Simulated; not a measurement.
# ZnSnN2: one candidate of a structure search, part 2 of 2

Aim: relax a trial structure of ZnSnN2 and see where it ends.

DFT PBE, scalar-relativistic, plane waves, PAW. The steps go on from the part before.

**4. Full relaxation**

The end of the coarse run is made exact in the group found at a tolerance of 0.06 Å and reduced to its primitive cell.

input.yaml

```yaml
crystal:
  lattice:
    - [3.9283055444, 0.0, 0.0]
    - [-1.9641527722, 3.4020123953, 0.0]
    - [0.0, 0.0, 5.7922472357]
  atoms:
    - { symbol: Zn, position: [0.0, 0.0, 0.5] }
    - { symbol: Sn, position: [0.0, 0.0, 0.0] }
    - { symbol: "N", position: [0.3333333333, 0.6666666667, 0.0] }
    - { symbol: "N", position: [0.6666666667, 0.3333333333, 0.0] }
basis:
  ecutwfc: 420
kpoints:
  mp_grid: { grid: [12, 12, 8] }
hamiltonian:
  xc: pbe
scf:
  occupations: { method: gaussian, width: 0.1 }
output:
  forces: true
  stress: true
  eigenvalues: true
  write_density: true
  write_potential: true
  elf: true
  volumetric_format: npy
relax:
  adjacent_minimum: "off"
  f_tol: 0.01
  max_steps: 80
  cell: { stress_tol: 0.05 }
```

On the command line:

```sh
$ dft run input.yaml --threads 1 --pin off --max-ram 2048MiB --backend cpu --events-out ev --progress --plain --runs-dir out
```

What it wrote:

```text
Warning: RAYON_NUM_THREADS=1 ignored (pool sized by the plan → 1); use --threads N
Engine: dft, aarch64-unknown-linux-gnu
Pseudopotentials: kind: paw
Pseudopotential: Zn, paw, valence charge 12, recommended cutoff 420 eV (normal), Zn.paw
Pseudopotential: Sn, paw, valence charge 14, recommended cutoff 420 eV (normal), Sn.paw
Pseudopotential: N, paw, valence charge 5, recommended cutoff 420 eV (normal), N.paw
Functional definition: PBE
  parameter kappa = 0.804
  parameter beta = 0.06672455060314922
  exchange = pbe_x(kappa = kappa, mu = beta*pi^2/3)
  correlation = pbe_c(beta = beta)
Crystal: 4 atoms, lattice volume = 77.408 Å³
Basis set: ecut = 420 eV, 1519 PW (Γ), exchange–correlation on 54×54×80 points (8 copies of the dense FFT grid, shifted against one another)
Bands: 22, of which v1, the nominal top of the filled ones, is band 18 counted from 1 (17 counted from 0)
Symmetry: 24 space group operations
Space group: P6/mmm (ITA 191), of the structure as read, at distance tolerance 4.3e-5 Å
k-points: 95 of 1152
Non-local potential: Zn, projectors of the file, l = 0: 2, l = 1: 2, l = 2: 3, l = 3: 1
Non-local potential: Sn, projectors of the file, l = 0: 2, l = 1: 2, l = 2: 2, l = 3: 2
Non-local potential: N, projectors of the file, l = 0: 2, l = 1: 2, l = 2: 1
PAW form: soft (Blöchl's): semilocal exchange-correlation on the pseudo side does not see the compensation charge
PAW one-centre angular grid: Zn, 590 points (default); XC on 64 Gauss nodes
PAW one-centre angular grid: Sn, 590 points (default); XC on 64 Gauss nodes
PAW one-centre angular grid: N, 110 points (default); XC on 64 Gauss nodes
Initial density: superposition of atomic densities (neutral atoms: chi_scale 0, normalization atom), corrected by the library's trained network
Initial wavefunctions: pseudopotential atomic-orbital guess
Functional: x = pbe(κ = 0.804, μ = 0.2195149727645171), c = pbe(β = 0.06672455060314922)
SCF iter   1: F=—  HF=-10104.392967 eV  |F-HF|=—  |Δ(HF+E_count)|=         —  Δρ=6.61e-3  dr2=1.75e-2  ethr=1.77e-3  ⟨swp⟩=5.8  Hψ=10265  notcnv=0
preconditioner: auto → LDOS  [metal: Δε(μ)=0.049 eV  Ē_g=12.490 eV  σ=0.100 eV  W_gap=0.26  n_scr=22 (ndim 8)  ℏωp=25.3 eV  f_vac=0.074  D(μ)=1.45/eV (n_scr^D=2)  β→1.0]
SCF iter   2: F=—  HF=-10104.394439 eV  |F-HF|=—  |Δ(HF+E_count)|=   1.47e-3  Δρ=4.75e-3  dr2=1.14e-2  ethr=4.87e-5  ⟨swp⟩=2.0  Hψ=4261  notcnv=0
SCF iter   3: F=—  HF=-10104.391970 eV  |F-HF|=—  |Δ(HF+E_count)|=   2.47e-3  Δρ=3.28e-3  dr2=4.91e-3  ethr=3.18e-5  ⟨swp⟩=2.0  Hψ=3419  notcnv=0
SCF iter   4: F=—  HF=-10104.389367 eV  |F-HF|=—  |Δ(HF+E_count)|=   2.60e-3  Δρ=9.90e-4  dr2=4.45e-4  ethr=1.36e-5  ⟨swp⟩=2.0  Hψ=3352  notcnv=0
SCF iter   5: F=—  HF=-10104.389117 eV  |F-HF|=—  |Δ(HF+E_count)|=   2.50e-4  Δρ=1.58e-4  dr2=1.24e-5  ethr=1.24e-6  ⟨swp⟩=2.0  Hψ=2766  notcnv=0
SCF iter   6: F=—  HF=-10104.389073 eV  |F-HF|=—  |Δ(HF+E_count)|=   4.44e-5  Δρ=1.40e-5  dr2=6.96e-8  ethr=2.78e-10  ⟨swp⟩=9.1  Hψ=17194  notcnv=0
SCF iter   7: F=-10104.389073 eV  HF=-10104.389073 eV  |F-HF|=2.34e-9  |Δ(HF+E_count)|=   3.58e-8  Δρ=1.46e-6  dr2=3.16e-9  ethr=1.93e-10  ⟨swp⟩=6.5  Hψ=13390  notcnv=0
SCF 1 converged in 7 iterations: F = -10104.389073 eV  dr2 = 3.16e-9
relax step   1: F+E_penalty+E_count = -10104.38907255 eV  Δ(F+E_penalty+E_count) = +0.000e0 eV  max|allowed force component| = 7.216e-16 eV/Å  Δτ_max = 0.0000 Å  P = +0.422 GPa  Ω = 77.408 Å³  (7 SCF iters, dr2 threshold 1.00e-7 eV, accepted)
Crystal: 4 atoms, lattice volume = 77.878 Å³
Basis set: ecut = 420 eV, 1543 PW (Γ), exchange–correlation on 54×54×80 points (8 copies of the dense FFT grid, shifted against one another)
Initial density: handed on by an earlier stage of this run
Initial wavefunctions: those handed on with the density
iter 1 solved again at ethr=4.04e-7 eV; its pass at ethr=3.10e-3 eV (dr2=1.45e-4 eV) is discarded
SCF iter   1: F=—  HF=-10104.389099 eV  |F-HF|=—  |Δ(HF+E_count)|=         —  Δρ=3.73e-4  dr2=1.24e-4  ethr=4.04e-7  ⟨swp⟩=2.2  Hψ=12275  notcnv=0
preconditioner: auto → LDOS  [metal: Δε(μ)=0.003 eV  Ē_g=12.460 eV  σ=0.100 eV  W_gap=0.02  n_scr=22 (ndim 8)  ℏωp=25.2 eV  f_vac=0.070  D(μ)=1.61/eV (n_scr^D=8)  β→1.0]
SCF iter   2: F=—  HF=-10104.389041 eV  |F-HF|=—  |Δ(HF+E_count)|=   5.85e-5  Δρ=1.60e-4  dr2=3.13e-5  ethr=3.45e-7  ⟨swp⟩=2.0  Hψ=3336  notcnv=0
SCF iter   3: F=—  HF=-10104.389036 eV  |F-HF|=—  |Δ(HF+E_count)|=   4.84e-6  Δρ=6.08e-5  dr2=2.62e-6  ethr=8.69e-8  ⟨swp⟩=2.0  Hψ=3070  notcnv=0
SCF iter   4: F=—  HF=-10104.389036 eV  |F-HF|=—  |Δ(HF+E_count)|=   5.17e-7  Δρ=3.33e-5  dr2=5.08e-7  ethr=1.11e-9  ⟨swp⟩=10.9  Hψ=18691  notcnv=0
SCF iter   5: F=-10104.389035 eV  HF=-10104.389035 eV  |F-HF|=3.11e-8  |Δ(HF+E_count)|=   2.90e-7  Δρ=6.63e-6  dr2=2.08e-8  ethr=1.11e-9  ⟨swp⟩=9.4  Hψ=14170  notcnv=0
SCF 2 converged in 5 iterations: F = -10104.389035 eV  dr2 = 2.08e-8
relax step   2: F+E_penalty+E_count = -10104.38903519 eV  Δ(F+E_penalty+E_count) = +3.736e-5 eV  max|allowed force component| = 3.423e-16 eV/Å  Δτ_max = 0.0000 Å  P = +0.097 GPa  Ω = 77.878 Å³  energy of the carried Pulay correction = -8.779e-4 eV  (5 SCF iters, dr2 threshold 4.00e-7 eV, accepted)
Crystal: 4 atoms, lattice volume = 78.249 Å³
iter 1 solved again at ethr=3.66e-7 eV; its pass at ethr=3.10e-3 eV (dr2=1.32e-4 eV) is discarded
SCF iter   1: F=—  HF=-10104.388770 eV  |F-HF|=—  |Δ(HF+E_count)|=         —  Δρ=3.00e-4  dr2=1.06e-4  ethr=3.66e-7  ⟨swp⟩=3.0  Hψ=13290  notcnv=0
preconditioner: auto → LDOS  [metal: Δε(μ)=0.003 eV  Ē_g=12.448 eV  σ=0.100 eV  W_gap=0.02  n_scr=22 (ndim 8)  ℏωp=25.2 eV  f_vac=0.072  D(μ)=1.56/eV (n_scr^D=8)  β→1.0]
SCF iter   2: F=—  HF=-10104.388705 eV  |F-HF|=—  |Δ(HF+E_count)|=   6.41e-5  Δρ=1.75e-4  dr2=2.77e-5  ethr=2.95e-7  ⟨swp⟩=2.5  Hψ=3933  notcnv=0
SCF iter   3: F=—  HF=-10104.388699 eV  |F-HF|=—  |Δ(HF+E_count)|=   6.15e-6  Δρ=1.52e-4  dr2=1.11e-5  ethr=7.69e-8  ⟨swp⟩=2.0  Hψ=3772  notcnv=0
SCF iter   4: F=—  HF=-10104.388694 eV  |F-HF|=—  |Δ(HF+E_count)|=   5.58e-6  Δρ=2.96e-5  dr2=4.07e-7  ethr=3.07e-8  ⟨swp⟩=2.0  Hψ=2797  notcnv=0
SCF iter   5: F=-10104.388694 eV  HF=-10104.388694 eV  |F-HF|=1.03e-8  |Δ(HF+E_count)|=   8.71e-8  Δρ=6.24e-6  dr2=1.65e-8  ethr=4.71e-10  ⟨swp⟩=10.0  Hψ=16059  notcnv=0
SCF 3 converged in 5 iterations: F = -10104.388694 eV  dr2 = 1.65e-8
relax step   3: F+E_penalty+E_count = -10104.38869360 eV  Δ(F+E_penalty+E_count) = +3.416e-4 eV  max|allowed force component| = 3.331e-16 eV/Å  Δτ_max = 0.0000 Å  P = -0.022 GPa  Ω = 78.249 Å³  energy of the carried Pulay correction = -1.577e-3 eV  (5 SCF iters, dr2 threshold 1.70e-7 eV, accepted)
Crystal: 4 atoms, lattice volume = 78.316 Å³
iter 1 solved again at ethr=1.07e-7 eV; its pass at ethr=3.10e-3 eV (dr2=3.84e-5 eV) is discarded
SCF iter   1: F=—  HF=-10104.388659 eV  |F-HF|=—  |Δ(HF+E_count)|=         —  Δρ=1.86e-4  dr2=3.66e-5  ethr=1.07e-7  ⟨swp⟩=2.0  Hψ=12212  notcnv=0
preconditioner: auto → LDOS  [metal: Δε(μ)=0.003 eV  Ē_g=12.449 eV  σ=0.100 eV  W_gap=0.02  n_scr=22 (ndim 8)  ℏωp=25.2 eV  f_vac=0.071  D(μ)=1.55/eV (n_scr^D=8)  β→1.0]
SCF iter   2: F=—  HF=-10104.388604 eV  |F-HF|=—  |Δ(HF+E_count)|=   5.50e-5  Δρ=1.11e-4  dr2=8.73e-6  ethr=1.02e-7  ⟨swp⟩=2.0  Hψ=3305  notcnv=0
SCF iter   3: F=—  HF=-10104.388599 eV  |F-HF|=—  |Δ(HF+E_count)|=   4.50e-6  Δρ=7.69e-5  dr2=2.70e-6  ethr=2.42e-8  ⟨swp⟩=2.0  Hψ=3136  notcnv=0
SCF iter   4: F=—  HF=-10104.388598 eV  |F-HF|=—  |Δ(HF+E_count)|=   1.46e-6  Δρ=1.32e-5  dr2=7.55e-8  ethr=7.49e-9  ⟨swp⟩=2.0  Hψ=2832  notcnv=0
SCF iter   5: F=-10104.388598 eV  HF=-10104.388598 eV  |F-HF|=2.02e-9  |Δ(HF+E_count)|=   1.40e-8  Δρ=2.29e-6  dr2=2.75e-9  ethr=2.79e-11  ⟨swp⟩=8.5  Hψ=13229  notcnv=0
SCF 4 converged in 5 iterations: F = -10104.388598 eV  dr2 = 2.75e-9
relax step   4: F+E_penalty+E_count = -10104.38859786 eV  Δ(F+E_penalty+E_count) = +9.574e-5 eV  max|allowed force component| = 1.943e-16 eV/Å  Δτ_max = 0.0000 Å  P = +0.001 GPa  Ω = 78.316 Å³  energy of the carried Pulay correction = -1.708e-3 eV  (5 SCF iters, dr2 threshold 1.01e-8 eV, accepted)
Initial wavefunctions: pseudopotential atomic-orbital guess (no wavefunctions were taken with the density)
iter 1 solved again at ethr=1.46e-7 eV; its pass at ethr=3.10e-3 eV (dr2=5.27e-5 eV) is discarded
SCF iter   1: F=—  HF=-10104.389869 eV  |F-HF|=—  |Δ(HF+E_count)|=         —  Δρ=1.76e-4  dr2=9.50e-7  ethr=1.46e-7  ⟨swp⟩=3.1  Hψ=15517  notcnv=0
preconditioner: auto → LDOS  [metal: Δε(μ)=0.003 eV  Ē_g=12.450 eV  σ=0.100 eV  W_gap=0.02  n_scr=22 (ndim 8)  ℏωp=25.2 eV  f_vac=0.071  D(μ)=1.56/eV (n_scr^D=8)  β→1.0]
SCF iter   2: F=—  HF=-10104.390394 eV  |F-HF|=—  |Δ(HF+E_count)|=   5.25e-4  Δρ=2.34e-5  dr2=5.09e-7  ethr=2.64e-9  ⟨swp⟩=2.0  Hψ=3473  notcnv=0
SCF iter   3: F=—  HF=-10104.390393 eV  |F-HF|=—  |Δ(HF+E_count)|=   4.19e-7  Δρ=1.82e-5  dr2=1.97e-7  ethr=1.41e-9  ⟨swp⟩=2.0  Hψ=3116  notcnv=0
SCF iter   4: F=—  HF=-10104.390394 eV  |F-HF|=—  |Δ(HF+E_count)|=   2.68e-7  Δρ=2.85e-6  dr2=9.11e-9  ethr=5.46e-10  ⟨swp⟩=2.0  Hψ=2876  notcnv=0
SCF iter   5: F=—  HF=-10104.390394 eV  |F-HF|=—  |Δ(HF+E_count)|=   2.60e-8  Δρ=6.51e-7  dr2=2.21e-10  ethr=2.53e-11  ⟨swp⟩=2.0  Hψ=2426  notcnv=0
SCF iter   6: F=-10104.390394 eV  HF=-10104.390394 eV  |F-HF|=6.18e-11  |Δ(HF+E_count)|=   2.98e-9  Δρ=1.35e-7  dr2=1.25e-11  ethr=1.00e-12  ⟨swp⟩=6.8  Hψ=10893  notcnv=0
SCF 5 converged in 6 iterations: F = -10104.390394 eV  dr2 = 1.25e-11
relax step   5: F+E_penalty+E_count = -10104.39039369 eV  Δ(F+E_penalty+E_count) = -1.796e-3 eV  max|allowed force component| = 3.701e-17 eV/Å  Δτ_max = 0.0000 Å  P = +0.032 GPa  Ω = 78.316 Å³  stress off target by 6.17e-2 GPa  SCF on the basis re-selected at this cell (its energy is not comparable with the rows above)  (6 SCF iters)
basis re-selected at this cell: Δ(F+E_penalty+E_count) = -1.796e-3 eV, ΔP = +0.031 GPa vs the last step (what re-selecting the basis moved, of the pressure what is left beyond the Pulay correction that the steps carried, after the strain that the cell walked since its last selection, with what the two solves' SCF thresholds leave and, on support functions, any second-order correction that the steps lacked; it is no measure of the basis error at this ecutwfc). This SCF's stress stands 6.17e-2 GPa from its target on what of the cell is left free (relax.cell.stress_tol is 5.00e-2 GPa) and its largest allowed force component is 3.70e-17 eV/Å (relax.f_tol is 1.00e-2 eV/Å): not within both, so this SCF does not close the relaxation
Crystal: 4 atoms, lattice volume = 78.423 Å³
iter 1 solved again at ethr=3.39e-8 eV; its pass at ethr=3.10e-3 eV (dr2=1.22e-5 eV) is discarded
SCF iter   1: F=—  HF=-10104.390268 eV  |F-HF|=—  |Δ(HF+E_count)|=         —  Δρ=9.13e-5  dr2=9.82e-6  ethr=3.39e-8  ⟨swp⟩=3.0  Hψ=13079  notcnv=0
preconditioner: auto → LDOS  [metal: Δε(μ)=0.003 eV  Ē_g=12.446 eV  σ=0.100 eV  W_gap=0.02  n_scr=22 (ndim 8)  ℏωp=25.2 eV  f_vac=0.072  D(μ)=1.55/eV (n_scr^D=8)  β→1.0]
SCF iter   2: F=—  HF=-10104.390216 eV  |F-HF|=—  |Δ(HF+E_count)|=   5.14e-5  Δρ=5.60e-5  dr2=2.76e-6  ethr=2.73e-8  ⟨swp⟩=2.5  Hψ=3857  notcnv=0
SCF iter   3: F=—  HF=-10104.390213 eV  |F-HF|=—  |Δ(HF+E_count)|=   3.55e-6  Δρ=4.66e-5  dr2=1.04e-6  ethr=7.66e-9  ⟨swp⟩=2.0  Hψ=3677  notcnv=0
SCF iter   4: F=—  HF=-10104.390212 eV  |F-HF|=—  |Δ(HF+E_count)|=   5.26e-7  Δρ=9.10e-6  dr2=3.73e-8  ethr=2.88e-9  ⟨swp⟩=2.0  Hψ=2799  notcnv=0
SCF iter   5: F=-10104.390212 eV  HF=-10104.390212 eV  |F-HF|=7.17e-10  |Δ(HF+E_count)|=   7.16e-9  Δρ=1.83e-6  dr2=1.43e-9  ethr=2.65e-11  ⟨swp⟩=8.0  Hψ=12861  notcnv=0
SCF 6 converged in 5 iterations: F = -10104.390212 eV  dr2 = 1.43e-9
relax step   6: F+E_penalty+E_count = -10104.39021209 eV  Δ(F+E_penalty+E_count) = +1.816e-4 eV  max|allowed force component| = 4.441e-16 eV/Å  Δτ_max = 0.0000 Å  P = +0.003 GPa  Ω = 78.423 Å³  energy of the carried Pulay correction = -2.047e-4 eV  (5 SCF iters, dr2 threshold 9.53e-9 eV, accepted)
iter 1 solved again at ethr=1.44e-7 eV; its pass at ethr=3.10e-3 eV (dr2=5.17e-5 eV) is discarded
SCF iter   1: F=—  HF=-10104.390478 eV  |F-HF|=—  |Δ(HF+E_count)|=         —  Δρ=7.89e-6  dr2=9.38e-9  ethr=1.44e-7  ⟨swp⟩=3.1  Hψ=15538  notcnv=0
eigensolver tolerance schedule: the retry pair's looser diagonalisation over-reported the residual by 5510.67 of it (diagonalisation noise at 0.34 of the residual, at the tolerance the schedule requests for it); recorded, not acted on — ethr = c·dr2/N_el stays at c = 1.0e-1
preconditioner: auto → LDOS  [metal: Δε(μ)=0.003 eV  Ē_g=12.447 eV  σ=0.100 eV  W_gap=0.02  n_scr=22 (ndim 8)  ℏωp=25.2 eV  f_vac=0.071  D(μ)=1.55/eV (n_scr^D=8)  β→1.0]
SCF iter   2: F=—  HF=-10104.390425 eV  |F-HF|=—  |Δ(HF+E_count)|=   5.33e-5  Δρ=2.30e-6  dr2=4.15e-9  ethr=2.61e-11  ⟨swp⟩=3.7  Hψ=5523  notcnv=0
SCF iter   3: F=—  HF=-10104.390425 eV  |F-HF|=—  |Δ(HF+E_count)|=   1.06e-9  Δρ=4.94e-7  dr2=1.67e-10  ethr=1.15e-11  ⟨swp⟩=2.2  Hψ=3093  notcnv=0
SCF iter   4: F=-10104.390425 eV  HF=-10104.390425 eV  |F-HF|=6.55e-11  |Δ(HF+E_count)|=  4.91e-11  Δρ=2.86e-7  dr2=3.72e-11  ethr=1.00e-12  ⟨swp⟩=7.8  Hψ=12060  notcnv=0
SCF 7 converged in 4 iterations: F = -10104.390425 eV  dr2 = 3.72e-11
relax step   7: F+E_penalty+E_count = -10104.39042494 eV  Δ(F+E_penalty+E_count) = -2.128e-4 eV  max|allowed force component| = 4.811e-16 eV/Å  Δτ_max = 0.0000 Å  P = +0.005 GPa  Ω = 78.423 Å³  stress off target by 1.25e-2 GPa  SCF on the basis re-selected at this cell (its energy is not comparable with the rows above)  (4 SCF iters)
basis re-selected at this cell: Δ(F+E_penalty+E_count) = -2.128e-4 eV, ΔP = +0.002 GPa vs the last step (what re-selecting the basis moved, of the pressure what is left beyond the Pulay correction that the steps carried, after the strain that the cell walked since its last selection, with what the two solves' SCF thresholds leave and, on support functions, any second-order correction that the steps lacked; it is no measure of the basis error at this ecutwfc). This SCF's stress stands 1.25e-2 GPa from its target on what of the cell is left free (relax.cell.stress_tol is 5.00e-2 GPa) and its largest allowed force component is 4.81e-16 eV/Å (relax.f_tol is 1.00e-2 eV/Å): within both
SCF converged after 4 iterations
Free energy (F): -10104.390425 eV
Harris-Foulkes:  -10104.390425 eV  (|F-HF|=6.55e-11)
Internal energy: -10104.382684 eV  (E = F + TS)
E sigma→0 (E₀):  -10104.386554 eV
Entropy (-TS):   -0.007741 eV (-1.935 meV/atom)
Fermi energy:    5.712894 eV
--- Per-component energies (eV) ---
  E_band       = -160.914597
  E_kinetic    = 563.256735
  E_local      = -3677.946796  (includes V_loc(G=0)·N_el)
  E_nonlocal   = 676.011895
  E_hartree    = 1680.819018
  E_xc         = -633.048606
  E_vxc        = -291.601120  (∫ρ·V_xc dr)
  E_paw        = -6219.345122  (= ΣΔE_a)
  E_vpaw       = -792.273413  (= ΣTr[D̂ρ^β])
  E_aug_tail   = -0.000194  (compensation charges beyond the density's cutoff)
  E_ewald      = -2494.129614
  E_smearing   = -0.007741  (= −TS)
  E_closure    = 0.000000  (closes the sum)
  Σ components = -10104.390425   (vs F -10104.390425, Δ=0.00e0)
--- Forces (eV/Å), atoms counted from 1 ---
  atom   1  Zn    -0.00000000     0.00000000     0.00000000
  atom   2  Sn     0.00000000    -0.00000000     0.00000000
  atom   3  N      0.00000000    -0.00000000    -0.00000000
  atom   4  N     -0.00000000     0.00000000     0.00000000
  max |Σ_I F_I| component: 1.48e-16 eV/Å
--- Stress (GPa, compression-positive) ---
        0.001322       0.000000      -0.000000
        0.000000       0.001322       0.000000
        0.000000       0.000000       0.012544
  P = ⅓ Tr σ = 0.0051 GPa (0.051 kbar)
--- Band table (eV; the first three rows and the last of 95) ---
  k-point 0: bands = ["-15.7381", "-15.4793", "-15.4793", "-15.4594", "-15.4594", "-10.1658", "-5.0203", "-0.8361", "-0.6862", "-0.6862", "-0.6854", "-0.6854", "1.3635", "1.5855", "2.4156", "2.4156", "3.8032", "3.8032", "5.6140", "6.3145", "7.8900", "12.7856"]
  k-point 1: bands = ["-15.7379", "-15.4793", "-15.4793", "-15.4594", "-15.4594", "-10.1642", "-5.0200", "-0.8434", "-0.6866", "-0.6866", "-0.6861", "-0.6861", "0.9832", "2.0465", "2.4157", "2.4157", "3.8075", "3.8075", "5.4417", "6.3127", "8.1380", "12.7953"]
  k-point 2: bands = ["-15.7373", "-15.4793", "-15.4793", "-15.4594", "-15.4594", "-10.1602", "-5.0200", "-0.8628", "-0.6895", "-0.6895", "-0.6858", "-0.6858", "0.6285", "2.4156", "2.4156", "2.6331", "3.8175", "3.8175", "5.0496", "6.3090", "8.7617", "12.8201"]
  k-point 94: bands = ["-15.6119", "-15.4928", "-15.4928", "-15.4577", "-15.4577", "-7.7774", "-7.7774", "-2.9021", "-0.8337", "-0.7151", "-0.7151", "-0.6627", "-0.6627", "3.2690", "3.8302", "3.8302", "4.1712", "4.1712", "6.5407", "7.4971", "8.7790", "8.7790"]
--- Relaxed structure (5 steps of the walk, 5 accepted, 2 SCFs on fresh bases) ---
  F+E_penalty+E_count = -10104.39042494 eV   max|allowed force component| = 4.811e-16 eV/Å   (the final SCF, on the basis selected at the relaxed cell)
  cell:  # Å, volume = 78.4230 Å³
    - [3.9328274729275785, -4.253102082316097e-34, -8.671771358038321e-19]
    - [-1.9664137364637893, 3.405928500256639, 4.33588567901915e-19]
    - [-1.2786440135406222e-18, -1.832270273672418e-33, 5.854681705766904]
  atoms:
    - { symbol: Zn, position: [5.055566104016494e-34, 3.302336980846028e-34, 0.5] }
    - { symbol: Sn, position: [-8.574132282666645e-35, -2.736222069843852e-34, 0.0] }
    - { symbol: N, position: [0.33333333333333337, 0.6666666666666669, 1.1218872442095098e-35] }
    - { symbol: N, position: [0.6666666666666667, 0.33333333333333337, -1.2037062152420224e-35] }
```

Wall time 80 s (1 thread of Arm Neoverse V1, shared host); peak memory 0.45 GiB.

Relaxation path:

```
step  E - E(step 1) (eV/cell)  largest force component (eV/Å)  pressure (GPa)  volume (Å³)
   1                   0.0000                          0.0000            0.42        77.41
   2                   0.0000                          0.0000            0.10        77.88
   3                   0.0004                          0.0000           -0.02        78.25
   4                   0.0005                          0.0000            0.00        78.32
   5                  -0.0013                          0.0000            0.03        78.32
   6                  -0.0011                          0.0000            0.00        78.42
   7                  -0.0014                          0.0000            0.01        78.42
```

Step 1 is the start. Steps 5, 7 each repeat the geometry before them on a plane-wave basis chosen anew, so the energy can jump there without any move.

|  | before | after | change |
| --- | --- | --- | --- |
| a (Å) | 3.928 | 3.933 | +0.1 % |
| b (Å) | 3.928 | 3.933 | +0.1 % |
| c (Å) | 5.792 | 5.855 | +1.1 % |
| volume (Å³/atom) | 19.35 | 19.61 | +1.3 % |
| shortest distance (Å) | 2.268 | 2.271 | +0.1 % |
| space group (0.01 Å) | P6/mmm | P6/mmm | same |

Forces and stress were held to the start's 24 operations: a distortion of lower symmetry was not tested.

Density in a lattice plane of the grid's cell (edges 3.93 and 3.93 Å, at 0.000 of the third edge), which holds Sn and N.

Ten even steps from ' ' (0.29 e/Å³) to '@' (16.80 e/Å³):
```
%%**--..                                ::==**%%
==--..                                ..::--++++
....                                    ..::::::
                  ......                  ....  
              ..........                        
            ............                        
          ............                          
          ............                          
          ........                              
                                                
                                ........        
                            ............        
                            ............        
                          ............          
                          ..........            
    ....                  ......                
..::::::..                                    ..
==++++--::..                                ..--
%%%%**==::                                ..--**
@@%%++--..                              ..--++%%
```
Columns run along the first of these edges and rows up along the second, over one cell in 24 and 20 even steps from the bottom left corner. Atoms in the plane (fractional): Sn at (1.00, 1.00), N at (0.33, 0.67), N at (0.67, 0.33).

ELF in the same plane.

Ten even steps from '0' (0.00) to '9' (0.79):
```
000123223333333322321000
001232356777765432321000
122234689999987532321100
332357999889998532332222
223579986568997532233333
224799842258996422222222
235898521369974223333332
236898545789742235676643
236899888986322578999753
136899999863136899999863
235799987522368988899863
234667653224798754589863
223333332247996312589853
222222222469985224899742
233333223579986568997532
322223323589998899975323
100112323578999998643222
000012323456777765323210
000012322333333332232100
000013222222122222231000
```
Columns run along the first of these edges and rows up along the second, over one cell in 24 and 20 even steps from the bottom left corner. Atoms in the plane (fractional): Sn at (1.00, 1.00), N at (0.33, 0.67), N at (0.67, 0.33).

Both are smooth fields of the valence electrons: close to the nuclei they are not physical.

The highest ELF values outside the cores: 0.88 beside N, off the lines to its neighbours, 0.6 Å from N.

**5. Outcome**

What follows sums up all 2 parts. Changes of volume or cell count from the first structure of part 1.

| quantity | value |
| --- | --- |
| symmetry at the end (tolerance 0.05 Å) | space group P6/mmm (No. 191) |
| conventional cell | a = 3.933 Å, b = 3.933 Å, c = 5.855 Å, α = 90.00°, β = 90.00°, γ = 120.00° |
| volume | 19.61 Å³/atom |
| energy over the elements (uncorrected; H, N, O, F and Cl as molecules), grey Sn | +1.72 eV/atom |
| gap on the mesh | none (metal) |

**Reading.** The space group P6/mmm (No. 191) is kept, and the volume per atom grows by 28.6 % from the first guess. The formation energy is positive, so the separate elements lie lower. No finished test with a distortion of lower symmetry is shown, so the end may be a saddle point.
